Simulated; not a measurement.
# AlGaN2: the band gap up the ladder of functionals

One table from this session's results is given with a row withheld; the runs are named, their logs left out.

The runs shown are made with an electronic-structure code. PAW datasets, plane waves. The cell comes from a prototype generator: it can be a known phase or a hypothetical one. Spin polarisation is off.

### The cell

The cell was relaxed beforehand with r2SCAN.

The symmetry is I4_1/amd (No. 141, tetragonal); a = 4.129 Å, c = 8.281 Å in the conventional setting, 8.82 Å³ an atom. Around Al lie 6 N at 2.02–2.07 Å; around N lie 3 Al at 2.02–2.07 Å and 3 Ga at 2.07–2.12 Å; around Ga lie 6 N at 2.07–2.12 Å.

Coordinates:

Space group I4_1/amd:1 (No. 141). a = 4.129 Å, b = 4.129 Å, c = 8.281 Å, α = 90.00°, β = 90.00°, γ = 90.00°
```tsv
atom	site	symmetry	x	y	z
Al	4a	-4m2	0.0000	0.5000	0.2500
N	8e	2mm.	0.0000	0.5000	0.0060
Ga	4b	-4m2	0.5000	0.0000	0.2500
```

The first run:

Contents of input.yaml:

```yaml
crystal:
  lattice:
    - [-2.0644401512, 2.0644401512, 4.1407035901]
    - [2.0644401512, -2.0644401512, 4.1407035901]
    - [2.0644401512, 2.0644401512, -4.1407035901]
  atoms:
    - { symbol: Al, position: [0.75, 0.25, 0.5] }
    - { symbol: "N", position: [0.5059828005, 0.0059828005, 0.5] }
    - { symbol: Al, position: [0.0, 0.0, 0.0] }
    - { symbol: "N", position: [0.7559828005, 0.7559828005, 0.0] }
    - { symbol: Ga, position: [0.25, 0.75, 0.5] }
    - { symbol: "N", position: [-0.0059828005, 0.4940171995, 0.5] }
    - { symbol: Ga, position: [0.5, 0.5, 0.0] }
    - { symbol: "N", position: [0.2440171995, 0.2440171995, 0.0] }
kpoints:
  mp_grid: { grid: [8, 8, 8] }
  band_path:
    path:
      - [[0.0, 0.0, 0.0], [1.309388792452e-17, -1.309388792452e-17, 0.5], [0.25, 0.25, 0.25], [-3.67504968854e-17, 0.5, 3.67504968854e-17], [0.0, 0.0, 0.0], [0.5, 0.5, -0.5], [0.3121435869077, 0.6878564130923, -0.3121435869077]]
      - [[-0.3121435869077, 0.3121435869077, 0.3121435869077], [0.0, 0.0, 0.0]]
      - [[1.309388792452e-17, -1.309388792452e-17, 0.5], [-0.1242871738153, 0.1242871738153, 0.5]]
      - [[0.5, 0.5, -0.1242871738153], [0.5, 0.5, -0.5]]
    npoints: 10
hamiltonian:
  xc: pbe
scf:
  occupations: { method: fermi_dirac, width: 0.02 }
  n_extra_bands: 6
output:
  forces: true
  stress: true
  eigenvalues: true
```

Run with:

```sh
dft run input.yaml --threads 2 --pin off --max-ram 20275MiB --backend cpu --events-out ev --progress --plain --runs-dir out
```

Among the steps run: PBE bands along the symmetry lines; r2SCAN; HSE06; Single point with PBE+SOC; PBE0.

One of the session's tables, all rows but one given; the rest of the session is left out.

```
  level  gap (eV)
    PBE      2.14
 r2SCAN      2.73
  HSE06      3.47
PBE+SOC      2.13
   PBE0         ?
```

**Question.** Estimate the row for PBE0.

**Answer.** gap (eV): 4.18. In the column «gap (eV)» it is the highest.

Meshes: PBE 8×8×8, r2SCAN 8×8×8, HSE06 6×6×6, PBE+SOC 8×8×8, PBE0 6×6×6

PBE reaches 62 % of the HSE06 value, and r2SCAN 79 %. PBE0 lies 0.71 eV above HSE06, which differs from it by screening the long-range exchange.

To keep in mind: Warnings in the runs' records: stress scf threshold loose, stress exchange threshold loose.

Time and hardware: 5 timed runs behind this (inputs of 8 atoms) took 5 to 79 s of wall time each (median 8.3 s), on 2 threads of AMD EPYC 7R13 (Zen 3), plus one NVIDIA H100 GPU for 3 of the runs. For example: PBE band structure, 5 s on 2 threads; r2SCAN single point, 8.3 s on 2 threads; HSE06 single point, 70 s on one NVIDIA H100 GPU, with 2 threads; PBE0 single point, 79 s on one NVIDIA H100 GPU, with 2 threads. The times give a sense of scale, and aren't a controlled comparison. The hosts were shared with other jobs. The program was a development build.
